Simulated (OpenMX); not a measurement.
# AgAu (Fm-3m) in OpenMX: notebook, part 2 of 3

OpenMX 3.8.5.

## Step 3: Single point, PBE

This run uses another cell than the first one, of 15.87 Å³/atom, 1.045 times its volume.

Contents of AgAu.dat:

```
System.CurrrentDirectory             ./
System.Name                          AgAu
DATA.PATH                            ./DFT_DATA13
level.of.stdout                      1
level.of.fileout                     0
Species.Number                       2
<Definition.of.Atomic.Species
  Ag  Ag7.0-s3p2d2           Ag_PBE13
  Au  Au7.0-s3p2d2f1         Au_PBE13
Definition.of.Atomic.Species>

Atoms.Number                         2
Atoms.SpeciesAndCoordinates.Unit     FRAC
<Atoms.SpeciesAndCoordinates
    1  Ag    0.5000000000    0.5000000000    0.5000000000   8.500  8.500
    2  Au    0.0000000000    0.0000000000    0.0000000000   8.500  8.500
Atoms.SpeciesAndCoordinates>

Atoms.UnitVectors.Unit               Ang
<Atoms.UnitVectors
     0.0000000000    2.5129527661    2.5129527661
     2.5129527661    0.0000000000    2.5129527661
     2.5129527661    2.5129527661    0.0000000000
Atoms.UnitVectors>

scf.XcType                           GGA-PBE
scf.SpinPolarization                 off
scf.ElectronicTemperature            580.226
scf.energycutoff                     400.0
scf.maxIter                          100
scf.EigenvalueSolver                 band
scf.Kgrid                            7 7 7
scf.Mixing.Type                      rmm-diisk
scf.Init.Mixing.Weight               0.05
scf.Min.Mixing.Weight                0.001
scf.Max.Mixing.Weight                0.3
scf.Mixing.History                   25
scf.Mixing.StartPulay                8
scf.criterion                        1.0e-8
scf.stress.tensor                    on
MD.Type                              nomd
```

Potentials or basis: OpenMX 2013 PBE set, Ag7.0-s3p2d2, Au7.0-s3p2d2f1, grid cutoff 400 Ry.

Command:

```bash
$ openmx AgAu.dat -nt 1 > AgAu.std
```

AgAu.out:

```text
Required cutoff energy (Ryd) for 3D-grids = 400.0000
      Used cutoff energy (Ryd) for 3D-grids = 402.0969, 402.0969, 402.0969
  Num. of grids of a-, b-, and c-axes = 35, 35, 35

  Num.Grid1.    35
  Num.Grid2.    35
  Num.Grid3.    35

  Cell_Volume =    214.180278904487 (Bohr^3)
  GridVol     =      0.004995458400 (Bohr^3)
  Cell vectors (bohr) of the grid cell (gtv)
    gtv_a =  0.000000000000,  0.135679775719,  0.135679775719
    gtv_b =  0.135679775719,  0.000000000000,  0.135679775719
    gtv_c =  0.135679775719,  0.135679775719,  0.000000000000
    |gtv_a| =  0.191880178962
    |gtv_b| =  0.191880178962
    |gtv_c| =  0.191880178962

***********************************************************

***********************************************************
                  SCF history at MD= 1
***********************************************************

   SCF=   1  NormRD=  1.000000000000  Uele= -32.503709047955
   SCF=   2  NormRD=  0.903065430598  Uele= -32.620601212786
   SCF=   3  NormRD=  0.460401796137  Uele= -33.145852597786
   SCF=   4  NormRD=  0.274995429618  Uele= -33.384114762927
   SCF=   5  NormRD=  0.186740517063  Uele= -33.475665372711
   SCF=   6  NormRD=  0.130157167147  Uele= -33.516666421901
   SCF=   7  NormRD=  0.091056336406  Uele= -33.536975969487
   SCF=   8  NormRD=  0.063657972267  Uele= -33.547966065395
   SCF=   9  NormRD=  0.001714711343  Uele= -33.564652780337
   SCF=  10  NormRD=  0.000204602844  Uele= -33.566520882938
   SCF=  11  NormRD=  0.000209972328  Uele= -33.566510434412
   SCF=  12  NormRD=  0.000006748412  Uele= -33.566469034566
   SCF=  13  NormRD=  0.000000561594  Uele= -33.566471390561
   SCF=  14  NormRD=  0.000000048537  Uele= -33.566470779526
   SCF=  15  NormRD=  0.000000005008  Uele= -33.566470771119

***********************************************************
        Total energy (Hartree) at MD = 1
***********************************************************

  Uele.        -33.566470771119

  Ukin.         89.631927888079
  UH0.       -3039.803396284909
  UH1.           0.010278564391
  Una.         -66.944510101179
  Unl.         -23.611958723644
  Uxc0.        -15.887662079919
  Uxc1.        -15.887662079919
  Ucore.      2852.870058475312
  Uhub.          0.000000000000
  Ucs.           0.000000000000
  Uzs.           0.000000000000
  Uzo.           0.000000000000
  Uef.           0.000000000000
  UvdW           0.000000000000
  Utot.       -219.622924341787

  Note:
[... 19 lines left out ...]
  (see also PRB 72, 045121(2005) for the energy contributions)

  Chemical potential (Hartree)      -0.158479073966

***********************************************************
           Eigenvalues (Hartree) of SCF KS-eq.
***********************************************************

   Chemical Potential (Hatree) =  -0.15847907396568
   Number of States            =  33.99999999999995
   Eigenvalues
              Up-spin           Down-spin

   kloop=0
   k1=  -0.42857 k2=  -0.42857 k3=  -0.42857

    1   -2.23699336637143  -2.23699336637143
    2   -2.23672122026592  -2.23672122026592
    3   -2.23672115004108  -2.23672115004108
    4   -2.19778516732250  -2.19778516732250
    5   -2.19767264138774  -2.19767264138774
    6   -2.19767257513010  -2.19767257513010
[... 16 lines left out ...]
   23    0.38783110485925   0.38783110485925
   24    0.44033129990611   0.44033129990611
   [... 21 higher levels ...]

   kloop=1
   k1=  -0.42857 k2=  -0.42857 k3=  -0.28571

    1   -2.23753561499863  -2.23753561499863
    2   -2.23739804072206  -2.23739804072206
    3   -2.23726121009081  -2.23726121009081
    4   -2.19784704014965  -2.19784704014965
    5   -2.19728235264235  -2.19728235264235
    6   -2.19721735364879  -2.19721735364879
[... 16 lines left out ...]
   23    0.51392716321121   0.51392716321121
   24    0.52961275735014   0.52961275735014
   [... 21 higher levels ...]

   [... 169 further k-points ...]

   kloop=171
   k1=   0.00000 k2=  -0.00000 k3=   0.00000

    1   -2.23816018052851  -2.23816018052851
    2   -2.23811197658680  -2.23811197658680
    3   -2.23811190145511  -2.23811190145511
    4   -2.19698675078472  -2.19698675078472
    5   -2.19691763988852  -2.19691763988852
    6   -2.19691758240542  -2.19691758240542
[... 16 lines left out ...]
   23    0.49408054862776   0.49408054862776
   24    0.49409238627512   0.49409238627512
   [... 21 higher levels ...]

***********************************************************
                   Mulliken populations
***********************************************************

  Total spin moment (muB)   0.000000000

                    Up spin      Down spin     Sum           Diff
      1   Ag      8.284232991  8.284232991  16.568465983   0.000000000
      2   Au      8.715767009  8.715767009  17.431534017   0.000000000

 Sum of MulP: up   =    17.00000 down          =    17.00000
              total=    34.00000 ideal(neutral)=    34.00000

  Decomposed Mulliken populations

    1   Ag          Up spin      Down spin     Sum           Diff
            multiple
  s           0    0.210830830  0.210830830   0.421661660   0.000000000
   sum over m      0.210830830  0.210830830   0.421661660   0.000000000
  s           1    0.011257476  0.011257476   0.022514952   0.000000000
   sum over m      0.011257476  0.011257476   0.022514952   0.000000000
  s           2    0.002091044  0.002091044   0.004182089   0.000000000
   sum over m      0.002091044  0.002091044   0.004182089   0.000000000
   sum over m+mul  0.224179350  0.224179350   0.448358701   0.000000000
  px          0    0.998153614  0.998153614   1.996307227   0.000000000
  py          0    0.998153614  0.998153614   1.996307227   0.000000000
  pz          0    0.998153615  0.998153615   1.996307230   0.000000000
   sum over m      2.994460842  2.994460842   5.988921685   0.000000000
  px          1    0.082409248  0.082409248   0.164818496   0.000000000
  py          1    0.082408836  0.082408836   0.164817672   0.000000000
  pz          1    0.082408810  0.082408810   0.164817621   0.000000000
   sum over m      0.247226894  0.247226894   0.494453789   0.000000000
   sum over m+mul  3.241687737  3.241687737   6.483375474   0.000000000
  d3z^2-r^2   0    0.933859276  0.933859276   1.867718551   0.000000000
  dx^2-y^2    0    0.933859068  0.933859068   1.867718135   0.000000000
  dxy         0    0.977557950  0.977557950   1.955115901   0.000000000
  dxz         0    0.977557947  0.977557947   1.955115893   0.000000000
  dyz         0    0.977557954  0.977557954   1.955115908   0.000000000
   sum over m      4.800392194  4.800392194   9.600784389   0.000000000
  d3z^2-r^2   1   -0.004340488 -0.004340488  -0.008680975   0.000000000
  dx^2-y^2    1   -0.004340587 -0.004340587  -0.008681173   0.000000000
  dxy         1    0.008884928  0.008884928   0.017769857   0.000000000
  dxz         1    0.008884934  0.008884934   0.017769868   0.000000000
  dyz         1    0.008884922  0.008884922   0.017769844   0.000000000
   sum over m      0.017973710  0.017973710   0.035947420   0.000000000
   sum over m+mul  4.818365904  4.818365904   9.636731808   0.000000000

    2   Au          Up spin      Down spin     Sum           Diff
            multiple
  s           0    0.459315919  0.459315919   0.918631839   0.000000000
   sum over m      0.459315919  0.459315919   0.918631839   0.000000000
  s           1    0.012360888  0.012360888   0.024721776   0.000000000
   sum over m      0.012360888  0.012360888   0.024721776   0.000000000
  s           2   -0.000636616 -0.000636616  -0.001273232   0.000000000
   sum over m     -0.000636616 -0.000636616  -0.001273232   0.000000000
   sum over m+mul  0.471040192  0.471040192   0.942080383   0.000000000
  px          0    0.990296165  0.990296165   1.980592331   0.000000000
  py          0    0.990296176  0.990296176   1.980592351   0.000000000
  pz          0    0.990296173  0.990296173   1.980592347   0.000000000
   sum over m      2.970888514  2.970888514   5.941777029   0.000000000
  px          1    0.122853889  0.122853889   0.245707778   0.000000000
  py          1    0.122853163  0.122853163   0.245706326   0.000000000
  pz          1    0.122853158  0.122853158   0.245706316   0.000000000
   sum over m      0.368560210  0.368560210   0.737120419   0.000000000
   sum over m+mul  3.339448724  3.339448724   6.678897448   0.000000000
  d3z^2-r^2   0    0.936436628  0.936436628   1.872873256   0.000000000
  dx^2-y^2    0    0.936436554  0.936436554   1.872873108   0.000000000
  dxy         0    0.977844799  0.977844799   1.955689598   0.000000000
  dxz         0    0.977844800  0.977844800   1.955689599   0.000000000
  dyz         0    0.977844717  0.977844717   1.955689434   0.000000000
   sum over m      4.806407497  4.806407497   9.612814995   0.000000000
  d3z^2-r^2   1    0.004450519  0.004450519   0.008901037   0.000000000
  dx^2-y^2    1    0.004450569  0.004450569   0.008901138   0.000000000
  dxy         1    0.010487827  0.010487827   0.020975654   0.000000000
  dxz         1    0.010487817  0.010487817   0.020975634   0.000000000
  dyz         1    0.010487795  0.010487795   0.020975590   0.000000000
   sum over m      0.040364526  0.040364526   0.080729052   0.000000000
   sum over m+mul  4.846772024  4.846772024   9.693544047   0.000000000
  f5z^2-3r^2  0    0.007101314  0.007101314   0.014202627   0.000000000
  f5xz^2-xr^2 0    0.009975519  0.009975519   0.019951037   0.000000000
  f5yz^2-yr^2 0    0.009975520  0.009975520   0.019951041   0.000000000
  fzx^2-zy^2  0    0.011700039  0.011700039   0.023400079   0.000000000
  fxyz        0    0.002101976  0.002101976   0.004203952   0.000000000
  fx^3-3*xy^2 0    0.008825854  0.008825854   0.017651708   0.000000000
  f3yx^2-y^3  0    0.008825847  0.008825847   0.017651695   0.000000000
   sum over m      0.058506069  0.058506069   0.117012139   0.000000000
   sum over m+mul  0.058506069  0.058506069   0.117012139   0.000000000

***********************************************************
       xyz-coordinates (Ang) and forces (Hartree/Bohr)
***********************************************************

<coordinates.forces
  2
    1    Ag     2.51295   2.51295   2.51295  -0.000000000080  0.000000000000 -0.000000000000
    2    Au     0.00000   0.00000   0.00000   0.000000000080 -0.000000000000 -0.000000000000
coordinates.forces>

***********************************************************
       Fractional coordinates of the final structure
***********************************************************

     1     Ag     0.50000000000000   0.50000000000000   0.50000000000000
     2     Au     0.00000000000000   0.00000000000000   0.00000000000000
```

Hardware: 1 thread of Arm Neoverse V1, shared host.

What came out:

| Quantity | Value |
| --- | --- |
| Free energy | -5976.2496 eV |
| Pressure | 55.8 GPa |
| Band gap on the k mesh | none (metal or under the smearing width) |
| Mulliken charges | Ag +0.43; Au -0.43 e |

Caveat: Mulliken charges move with the basis; the basis of atomic orbitals isn't converged, which shifts pressures, moduli and gaps.

(Part 2 of 3 ends here.)
